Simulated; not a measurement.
# Zn started in the widest void in zincblende BAs, 65 atoms, charge +2

Method: DFT, PBEsol, PAW, plane waves.

Command:

```sh
dft run in.yaml --threads 8 --pin off --max-ram 15200MiB --runs-dir r --events-out ev --progress --plain
```

The input less its lattice and atoms:

```yaml
crystal:
  symmetry: { detect: false }
kpoints:
  mp_grid: { grid: [1, 1, 1], shift: [0.25, 0.25, 0.25] }
hamiltonian:
  xc: pbesol
total_charge: 2
scf:
  occupations: { method: fermi_dirac, width: 0.01 }
relax:
  f_tol: 0.03
  max_steps: 80
  escape_saddle: false
  adjacent_minimum: "off"
output:
  forces: true
  eigenvalues: true
  populations: true
  charged_corrections: { epsilon: 9.8 }
```

Start:

```
B As Zn
1.0
     9.53576    0.00000    0.00000
     0.00000    9.53576    0.00000
     0.00000    0.00000    9.53576
B As Zn
32 32 1
Direct
  0.00106 0.99963 0.00013
  0.00028 0.00123 0.49424
  0.99899 0.49888 0.00010
  0.00131 0.49839 0.50179
  0.49799 0.99884 0.99949
  0.50071 0.00166 0.49781
  0.50372 0.50017 0.00183
  0.50321 0.49864 0.49640
  0.24882 0.25202 0.00085
  0.25084 0.24949 0.50207
  0.25138 0.75097 0.99728
  0.25072 0.74909 0.49757
  0.75114 0.25144 0.99517
  0.75053 0.25099 0.49682
  0.75186 0.74812 0.99885
  0.74861 0.74841 0.49939
  0.24949 0.99956 0.24910
  0.25265 0.00032 0.75181
  0.25276 0.49905 0.25156
  0.24681 0.49990 0.75002
  0.75111 0.99794 0.25135
  0.75207 0.00353 0.74851
  0.74775 0.49824 0.24900
  0.75133 0.50079 0.74803
  0.00377 0.24983 0.25114
  0.99951 0.24806 0.74816
  0.99677 0.74955 0.25199
  0.99642 0.75238 0.75192
  0.49971 0.24937 0.24667
  0.50053 0.25216 0.74822
  0.50051 0.74721 0.25148
  0.49903 0.74861 0.75378
  0.12070 0.12543 0.12555
  0.12581 0.12509 0.62789
  0.12436 0.62311 0.12456
  0.12942 0.63061 0.62585
  0.62307 0.12341 0.12731
  0.62433 0.12457 0.62404
  0.62722 0.62533 0.12244
  0.62426 0.62718 0.62167
  0.37544 0.37504 0.12677
  0.37086 0.37639 0.62709
  0.37935 0.87326 0.12659
  0.37876 0.87721 0.62234
  0.87790 0.37661 0.12502
  0.87010 0.37630 0.62625
  0.87624 0.87476 0.12375
  0.87554 0.87438 0.62643
  0.37176 0.12299 0.37195
  0.37748 0.12419 0.87402
  0.37288 0.62457 0.37837
  0.37480 0.62742 0.87639
  0.87799 0.12466 0.37552
  0.87579 0.12423 0.87306
  0.87906 0.62498 0.37547
  0.87745 0.62366 0.87867
  0.12306 0.37474 0.37324
  0.12654 0.37250 0.87284
  0.12425 0.87291 0.37503
  0.12534 0.87213 0.87733
  0.62229 0.37605 0.37570
  0.62798 0.37416 0.87764
  0.62204 0.87265 0.37392
  0.62442 0.87504 0.87749
  0.50222 0.50167 0.75330
```

Steps:

```
 step  energy less the first (eV)  largest force component (eV/Å)
start                       0.000                           3.606
    1                      -2.522                           0.712
    2                      -2.691                           0.210
    3                      -2.713                           0.195
    4                      -2.725                           0.118
    5                      -2.726                           0.045
    6                      -2.727                           0.012
```

A structure on the way, about -2.71 eV from the start:

```xyz
65
Lattice="9.5358 0.0000 0.0000 0.0000 9.5358 0.0000 0.0000 0.0000 9.5358" Properties=species:S:1:pos:R:3 pbc="T T T"
B     0.0046    9.5332    0.0063
B     9.5308    9.5287    4.7510
B     0.0073    4.7695    0.0004
B     9.5354    4.7647    4.7639
B     4.7700    0.0047    9.5356
B     4.7695    9.5314    4.7675
B     4.7817    4.7746    0.0463
B     4.7628    4.7568    4.7240
B     2.3830    2.3809    9.5354
B     2.2785    2.2734    4.6585
B     2.3173    7.2285    0.0790
B     2.3825    7.1509    4.7638
B     7.2372    2.3106    0.0808
B     7.1548    2.3799    4.7650
B     7.1616    7.1593    0.0069
B     7.2356    7.2292    4.6986
B     2.3712    9.5278    2.3764
B     2.3861    9.5327    7.1502
B     2.3866    4.7658    2.3800
B     2.3453    4.7561    7.1384
B     7.1584    9.5330    2.3848
B     7.1570    0.0063    7.1538
B     7.1548    4.7693    2.3877
B     7.2017    4.7725    7.1571
B     9.5326    2.3697    2.3777
B     0.0010    2.3791    7.1495
B     0.0012    7.1566    2.3845
B     0.0080    7.1531    7.1532
B     4.7688    2.3796    2.3782
B     4.7605    2.3477    7.1421
B     4.7725    7.1531    2.3900
B     4.7769    7.1945    7.1596
As    1.1924    1.1927    1.1917
As    1.1680    1.1627    5.9649
As    1.1797    5.9609    1.2124
As    1.1886    5.9693    5.9472
As    5.9652    1.1758    1.2129
As    5.9720    1.1857    5.9513
As    5.9820    5.9784    1.2077
As    6.0707    6.0684    5.8621
As    3.5710    3.5663    1.1979
As    3.4379    3.4418    5.8230
As    3.5918    8.3640    1.2137
As    3.5715    8.3492    5.9519
As    8.3686    3.5893    1.2132
As    8.3525    3.5665    5.9512
As    8.3536    8.3504    1.1987
As    8.3688    8.3653    5.9714
As    3.5824    1.1591    3.5448
As    3.5688    1.1865    8.3499
As    3.5678    5.9696    3.5693
As    3.4871    6.0714    8.4502
As    8.3445    1.1902    3.5749
As    8.3682    1.1764    8.3464
As    8.3691    5.9609    3.5624
As    8.3633    5.9789    8.3638
As    1.1666    3.5804    3.5455
As    1.1890    3.5637    8.3519
As    1.1925    8.3418    3.5748
As    1.1835    8.3610    8.3465
As    5.9734    3.5652    3.5674
As    6.0800    3.4803    8.4604
As    5.9647    8.3618    3.5650
As    5.9801    8.3612    8.3627
Zn    4.7579    4.7368    7.1334
```

End:

```
B As Zn
1.0
     9.53576    0.00000    0.00000
     0.00000    9.53576    0.00000
     0.00000    0.00000    9.53576
B As Zn
32 32 1
Direct
  0.00046 0.99994 0.00032
  0.99924 0.99881 0.49851
  0.00094 0.50006 0.00014
  0.00030 0.49983 0.50004
  0.50049 0.00051 0.00014
  0.50024 0.99987 0.50003
  0.50156 0.50108 0.00549
  0.49914 0.49882 0.49565
  0.25044 0.25002 0.00007
  0.23783 0.23736 0.48749
  0.24288 0.75750 0.00758
  0.25044 0.75008 0.50006
  0.75809 0.24225 0.00772
  0.75045 0.25002 0.50008
  0.75119 0.75079 0.00082
  0.75796 0.75750 0.49247
  0.24885 0.99881 0.24886
  0.25039 0.99988 0.74988
  0.25038 0.49982 0.24994
  0.24602 0.49887 0.74884
  0.75071 0.99994 0.25009
  0.75050 0.00049 0.75011
  0.75052 0.50006 0.25055
  0.75587 0.50111 0.75124
  0.99926 0.24839 0.24888
  0.00028 0.24999 0.74988
  0.00042 0.75029 0.25003
  0.00093 0.75011 0.75010
  0.50024 0.24999 0.24994
  0.49923 0.24557 0.74885
  0.50048 0.75011 0.25053
  0.50151 0.75553 0.75111
  0.12548 0.12501 0.12463
  0.12187 0.12145 0.62545
  0.12394 0.62490 0.12727
  0.12493 0.62608 0.62419
  0.62531 0.12343 0.12732
  0.62646 0.12453 0.62421
  0.62746 0.62707 0.12707
  0.63717 0.63695 0.61754
  0.37491 0.37451 0.12596
  0.35908 0.35884 0.60869
  0.37648 0.87678 0.12681
  0.37488 0.87598 0.62454
  0.87725 0.37604 0.12687
  0.87633 0.37452 0.62456
  0.87613 0.87570 0.12575
  0.87719 0.87678 0.62611
  0.37581 0.12145 0.37152
  0.37458 0.12454 0.87609
  0.37457 0.62609 0.37456
  0.36785 0.63685 0.88676
  0.87501 0.12501 0.37510
  0.87770 0.12343 0.87494
  0.87764 0.62489 0.37354
  0.87748 0.62708 0.87709
  0.12190 0.37535 0.37154
  0.12496 0.37417 0.87607
  0.12545 0.87462 0.37508
  0.12395 0.87719 0.87494
  0.62645 0.37418 0.37460
  0.63747 0.36731 0.88712
  0.62531 0.87719 0.37358
  0.62745 0.87705 0.87709
  0.49441 0.49336 0.74397
```

Self-consistency was reached.

Time: 61 s of wall time on 8 threads of an EPYC 7R13 processor, on a host shared with other runs; peak host memory 1.9 GiB.

Problem. How much energy did the relaxation gain, and which atom moved most?

Solution. 2.73 eV in 6 steps, from a start with small random displacements (neighbours that lie too close to an added atom are first pushed off); atom 42 (As) moved 0.27 Å, the median atom 0.04 Å (drift of the whole cell removed).

The one k point has no symmetry partners, which can distort the end along one axis.
